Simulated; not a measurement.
RbAgI2, ordered on the rocksalt lattice (P4/mmm) with 4 atoms a cell, relaxed with r2SCAN: 5 runs, each a construction of maximally localised Wannier functions. It is tetragonal, P4/mmm (No. 123); a = 4.810 Å, c = 6.780 Å in the conventional setting, 39.21 Å³ an atom. Around Rb lie 6 I at 3.39–3.40 Å; around I lie 2 Rb at 3.39 Å and 4 Ag at 3.40 Å; around Ag lie 6 I at 3.39–3.40 Å; around I lie 2 Ag at 3.39 Å and 4 Rb at 3.40 Å. The calculation is spin-unpolarised, and the structure need not be a phase that has been made.

```
CELL_PARAMETERS angstrom
4.80971 0.00000 0.00000
0.00000 4.80971 0.00000
0.00000 0.00000 6.77995
ATOMIC_POSITIONS crystal
Rb 0.00000 0.00000 0.00000
I 0.00000 0.00000 0.50000
Ag 0.50000 0.50000 0.50000
I 0.50000 0.50000 0.00000
```

Windows count from the top of the filled bands; a dash means that no such window was set (without an outer window there is no disentanglement). Rows marked drawn have settings drawn at random (some not listed).

```csv
functional,SCF mesh,trial orbitals,functions,mesh,window (eV),frozen (eV),settings,Ω total (Å²),Ω invariant (Å²),largest spread (Å²),least projectability,"interpolation miss of the model's filled bands (eV, to the nearest computed level)"
PBE,4×4×4,"Ag d, I p",11,4×4×4,–,–,chosen,19.29,18.99,2.90,0.85,0.042
r2SCAN,4×4×4,"Ag d, I p",11,4×4×4,–,–,chosen,18.63,18.41,2.74,0.89,0.036
HSE06,4×4×4,"I s, I p",8,4×4×4,–,–,chosen,20.95,18.89,3.15,0.70,–
PBE,4×4×4,"Ag d, I p",11,5×5×5,–,–,drawn,19.73,19.43,2.95,0.86,0.021
```

Question: Estimate from these rows what the further settings give.

| functional | SCF mesh | trial orbitals | functions | mesh | window (eV) | frozen (eV) | settings |
| --- | --- | --- | --- | --- | --- | --- | --- |
| HSE06 | 4×4×4 | Ag d | 5 | 4×4×4 | – | – | chosen |

Answer:
```json
{"functional": "HSE06", "SCF mesh": "4×4×4", "trial orbitals": "Ag d", "functions": "5", "mesh": "4×4×4", "window (eV)": "–", "frozen (eV)": "–", "settings": "chosen", "Ω total (Å²)": "7.75", "Ω invariant (Å²)": "7.64", "largest spread (Å²)": "2.07", "least projectability": "0.74", "interpolation miss of the model's filled bands (eV, to the nearest computed level)": "–"}
```

Spin-orbit coupling is left out, which matters wherever the heavy atoms make up the band edges.

Time and hardware: 5 timed runs behind this (inputs of 4 atoms) needed 13 s to 7.7 min of wall time each (median 24 s), on 4 threads of Arm Neoverse N1. Launch command: `dft run input.yaml --threads 4 --pin off --max-ram 3686MiB --backend cpu --events-out ev --progress --plain --runs-dir out`. The hosts were shared, and the program was a development build.
